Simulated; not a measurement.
SnGeO4 on the sites of the rutile structure (relaxed group P-42_1m), relaxed with r2SCAN. The symmetry is P-42_1m (No. 113, tetragonal); a = 4.584 Å, c = 6.084 Å in the conventional setting, 10.65 Å³ an atom. Sn is surrounded by 6 O at 2.03–2.06 Å; O is surrounded by 1 Ge at 1.90 Å and 2 Sn at 2.03–2.06 Å; Ge is surrounded by 6 O at 1.90–1.94 Å; O is surrounded by 2 Ge at 1.90–1.94 Å and 1 Sn at 2.05 Å.

```yaml
crystal:
  lattice:
    - [4.58390, 0.00000, 0.00000]
    - [0.00000, 4.58390, 0.00000]
    - [0.00000, 0.00000, 6.08422]
  atoms:
    - { symbol: Sn, position: [0.00000, 0.50000, 0.13127] }
    - { symbol: Sn, position: [0.50000, 0.00000, 0.86873] }
    - { symbol: O, position: [0.68648, 0.81352, 0.14195] }
    - { symbol: O, position: [0.31352, 0.18648, 0.14195] }
    - { symbol: O, position: [0.81352, 0.31352, 0.85805] }
    - { symbol: O, position: [0.18648, 0.68648, 0.85805] }
    - { symbol: Ge, position: [0.00000, 0.50000, 0.61806] }
    - { symbol: Ge, position: [0.50000, 0.00000, 0.38194] }
    - { symbol: O, position: [0.70064, 0.79936, 0.60911] }
    - { symbol: O, position: [0.29936, 0.20064, 0.60911] }
    - { symbol: O, position: [0.79936, 0.29936, 0.39089] }
    - { symbol: O, position: [0.20064, 0.70064, 0.39089] }
```

The questions ask for values computed with an electronic-structure code on this geometry. Non-magnetic throughout. Whether this structure exists isn't addressed.

Given (6×6×4 mesh): With PBE the gap is 1.18 eV and direct, at Γ.

(1) What does PBE+SOC give for the gap (6×6×4 mesh)?

(2) How does the gap change from PBE to r2SCAN (6×6×4)?

(3) Estimate the gap with HSE06 on 4×4×4.

(4) What does PBE0 give for the gap (4×4×4 mesh)?

(5) Relaxed again with PBEsol, is the cell stable at the zone centre, and where do its optical modes lie?

Answers

(1) With PBE+SOC the gap is 1.18 eV and direct, at Γ. The gap differs by 0.00 eV from PBE's.

(2) With r2SCAN the gap is 1.85 eV and direct, at Γ. The gap differs by +0.67 eV from PBE's.

(3) HSE06 gives a direct gap of 2.99 eV at Γ. The gap differs by +1.81 eV from PBE's.

(4) With PBE0 the gap is 3.71 eV and direct, at Γ. The gap differs by +2.53 eV from PBE's.

(5) All optical modes at Γ are real, from 118 to 781 cm⁻¹ without the longitudinal term; this says nothing of other wave vectors. The long-range field leaves the highest mode where it is. The program warns that the force constants, and all that is formed from them, aren't settled on this k mesh.

Only the levels marked +SOC include spin-orbit coupling.

The meshes of the hybrids are coarse, so their gaps aren't converged to the digits shown.

Time and hardware: 9 timed runs behind this needed 4.9 to 84 s of wall time each (median 19 s), on one NVIDIA H100 GPU, with 2 threads of AMD EPYC 7R13 (Zen 3). Of these: r2SCAN single point (12 atoms), 4.9 s; PBE band structure (12 atoms), 7.5 s; PBE relaxation (12 atoms), 19 s; PBEsol relaxation (12 atoms), 30 s; PBEsol phonon run, 83 s; PBE0 single point (12 atoms), 84 s. Each time covers all that its run computed. The hosts were shared, and the program was a development build.
